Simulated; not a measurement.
**Relaxing tin (dhcp)**

All numbers below come from an electronic-structure code, DFT, LDA (PW92), plane waves (420 eV) with PAW, scalar-relativistic. (PAW data from PBE, frozen cores regenerated.)

k-point mesh 11×11×3, Fermi-Dirac smearing 0.1 eV, no spin polarisation. Cell and atoms relax.

Starting structure:

```xyz
4
Lattice="3.4099 0.0000 0.0000 -1.7049 2.9530 0.0000 0.0000 0.0000 11.1366" Properties=species:S:1:pos:R:3 pbc="T T T"
Sn    0.0000    0.0000    0.0000
Sn    0.0000    0.0000    5.5683
Sn    0.0000    1.9687    2.7842
Sn    1.7049    0.9843    8.3525
```

Problem. The pressure at the start is -4.2 GPa. By how much does the volume change?

Solution. From 28.03 to 25.69 Å³ per atom, -8.4 %. The final cell has a = 3.299 Å, c = 10.906 Å (c/a = 3.306).

Problem. How much energy does the relaxation gain?

Solution. 34.1 meV per atom.

Path of the relaxation (the plane waves are chosen anew near the end, which can shift the energy a little):

```json
{"step": "0", "E − E(final) (meV/atom)": "34.09", "V (Å³/atom)": "28.035", "P (GPa)": "-4.19", "max force (eV/Å)": "0.000"}
{"step": "1", "E − E(final) (meV/atom)": "2.17", "V (Å³/atom)": "25.092", "P (GPa)": "1.46", "max force (eV/Å)": "0.000"}
{"step": "2", "E − E(final) (meV/atom)": "-0.31", "V (Å³/atom)": "25.786", "P (GPa)": "-0.23", "max force (eV/Å)": "0.000"}
{"step": "3", "E − E(final) (meV/atom)": "-0.41", "V (Å³/atom)": "25.690", "P (GPa)": "-0.01", "max force (eV/Å)": "0.000"}
{"step": "4", "E − E(final) (meV/atom)": "0.00", "V (Å³/atom)": "25.690", "P (GPa)": "-0.01", "max force (eV/Å)": "0.000"}
```

Cost: the run behind this (4 atoms in its input) took 16 s of wall time on 2 threads (processor not recorded). The program was a development build.
